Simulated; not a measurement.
All numbers below come from DFT PBE, scalar-relativistic, plane waves, PAW. All cells share a 420 eV cutoff and Γ-centred k meshes spaced at most about 0.3 Å⁻¹ (about 0.25 or finer for metals, 2π included). No spin polarisation.

Each guess is relaxed in cell and atoms at zero pressure, on a coarse mesh first where it starts far from rest and then on a converged one. The steps can't lower the symmetry of the start, but it can rise. Energies are static (0 K, no zero-point motion).

Two unrelaxed guesses for Hf2TaN2:

A.

```yaml
crystal:
  lattice:
    - [3.51221, 0.00000, 0.00000]
    - [-1.75610, 3.04166, 0.00000]
    - [0.00000, 0.00000, 6.25370]
  atoms:
    - { symbol: Hf, position: [0.66667, 0.33333, 0.70811] }
    - { symbol: Hf, position: [0.33333, 0.66667, 0.29189] }
    - { symbol: Ta, position: [0.00000, 0.00000, 0.00000] }
    - { symbol: N, position: [0.66667, 0.33333, 0.37472] }
    - { symbol: N, position: [0.33333, 0.66667, 0.62528] }
```

B.

```yaml
crystal:
  lattice:
    - [-2.00433, 2.00433, 4.98325]
    - [2.00433, -2.00433, 4.98325]
    - [2.00433, 2.00433, -4.98325]
  atoms:
    - { symbol: Hf, position: [0.25000, 0.75000, 0.50000] }
    - { symbol: Hf, position: [0.75000, 0.25000, 0.50000] }
    - { symbol: Ta, position: [0.00000, 0.00000, 0.00000] }
    - { symbol: N, position: [0.38259, 0.38259, 0.00000] }
    - { symbol: N, position: [0.61741, 0.61741, 0.00000] }
```

Question: Do they relax into the same structure? If not, which is lower?

Answer: No. B ends lower, by 29 meV/atom. A: P-3m1 at 13.4 Å³/atom → P-3m1 at 16.8 Å³/atom; B: I4/mmm at 16.0 Å³/atom → I4/mmm at 18.0 Å³/atom. Counting N atoms around Hf and Ta (those within 1.25 times the shortest such distance or 1.15 times the sum of covalent radii, 1.27 where that leaves under three; a plus sign parts nearer from farther groups; the shortest distance is added where it exceeds 1.18 times the sum of covalent radii), the end of A has Hf 3+1, Ta 6 from 3.8 Å and the end of B has Hf 4, Ta 2. End of A. Conventional cell: a = 3.402 Å, c = 8.377 Å. Around Hf lie 3 N at 2.03 Å, 1 N at 2.39 Å and 3 Ta at 3.36 Å; Ta is surrounded by 6 Hf at 3.36 Å, 6 Ta at 3.40 Å and 6 N at 3.80 Å; N has 3 Hf at 2.03 Å, 1 Hf at 2.39 Å, 3 N at 2.71 Å, 6 N at 3.40 Å and 3 Ta at 3.80 Å. End of B. Conventional cell: a = 4.266 Å, c = 9.896 Å. Around Hf lie 4 N at 2.18 Å, 4 Hf at 3.02 Å and 4 Ta at 3.27 Å; around Ta lie 2 N at 2.03 Å and 8 Hf at 3.27 Å; around N lie 1 Ta at 2.03 Å and 4 Hf at 2.18 Å.

Ends held by symmetry can be saddle points. Neither end is the lowest form computed: that has space group R-3m (No. 166) and lies 278 meV/atom below the better end. For metals, differences of a few meV/atom aren't resolved. These runs have no spin–orbit coupling, which can matter for Hf and Ta. Some structure types and database cells were kept out of the candidates from the start, so a known form may be missing.
